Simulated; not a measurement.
**Thermal properties of Si2NiPt from its phonons**

These are results of DFT PBE, scalar-relativistic, plane waves, PAW, not measurements. Cutoff 420 eV, 12×6×8 k-points (Γ-centred), Fermi-Dirac smearing of 0.15 eV. No spin polarisation. Phonons by linear response, acoustic sum rule imposed.

The cell, relaxed at this level:
```
Si Ni Pt
1.0
     3.47075    0.00000    0.00000
     0.00000    5.86921    0.00000
     0.00000    0.00000    5.41273
Si Ni Pt
4 2 2
Cartesian
  0.0000 2.0708 3.6859
  1.7354 4.7619 4.4616
  0.0000 3.7984 0.9796
  1.7354 1.1073 1.7552
  1.7354 2.6346 5.3882
  1.7354 3.2346 2.6818
  0.0000 5.4668 2.7025
  0.0000 0.4024 -0.0039
```

The cell was found from a structure generator's guess, not taken from experiment. In a metal, frequencies and elastic constants depend on the k mesh and the smearing, soft modes and shear constants most. Spin–orbit coupling is left out, which matters for heavy elements. The q mesh is coarse, so values between its points are rough.

Force constants from linear response on a 2×1×1 q mesh, interpolated to a fine mesh.

**Question.** What is the zero-point energy per atom?

**Answer.** 41.2 meV.

**Question.** How large are the vibrational entropy and heat capacity at 300 K?

**Answer.** S = 3.38 k_B and C_V = 2.69 k_B per atom, 90 % of the Dulong–Petit value.

**Question.** Tabulate them against temperature.

**Answer.**
```tsv
T (K)	F_vib (meV/atom)	S (k_B/atom)	C_V (k_B/atom)
100	38.2	0.98	1.48
200	23.7	2.34	2.39
300	-1.2	3.38	2.69
400	-33.8	4.17	2.82
500	-72.6	4.81	2.88
600	-116.3	5.33	2.92
700	-164.3	5.79	2.94
800	-215.9	6.18	2.95
900	-270.7	6.53	2.96
1000	-328.3	6.84	2.97
```

Timing: the PBE phonon run behind this took 16 min on 4 threads of Arm Neoverse V1, with a peak memory of 3 GiB. Command: `dft run input.yaml --threads 4 --pin off --max-ram 8192MiB --backend cpu --events-out ev --progress --plain --runs-dir out`. The host was shared, and the program was a development build.
